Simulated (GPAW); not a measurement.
AgAu:

```xyz
2
Lattice="3.0574 0.0000 0.0000 0.0000 3.0574 0.0000 0.0000 0.0000 4.2953" Properties=species:S:1:pos:R:3 pbc="T T T"
Ag    0.0000    0.0000    0.0000
Au    1.5287    1.5287    2.1476
```

The cell was built by a generator and needn't be a form met in nature.

Base run:

* Program: GPAW 26.7.0
* Functional: LDA
* Potentials or basis: the program's PAW data sets (release 1.2.1) made for this functional
* Cutoff: 600 eV
* Basis: pw
* k mesh: 9 × 9 × 6
* Occupations: fermi-dirac, width 0.05 eV
* Spin: no spin polarisation

Its results: band gap on the k mesh none (metal or under the smearing width); pressure -18.4 GPa.

Q: The run is repeated on the same cell with these changes: potentials or basis from the program's PAW data sets (release 1.2.1) made for this functional to the program's PAW data sets (release 1.2.1) made for this functional, other valence; valence electrons from 28 to 22. What comes out?

A: Band gap on the k mesh none (metal or under the smearing width); pressure -17.9 GPa.

Caveats: with these Cu and Au data sets, volumes or pressures lay over 1.5 % or 2 GPa off other programs in two to four cells of ten.

Of two timed runs behind this (LDA single point; inputs of 2 atoms), the shorter took 24 s of wall time and the longer 29 s, on one thread of Intel Xeon Platinum 8488C (Sapphire Rapids). The hosts were shared, so the times are rough.
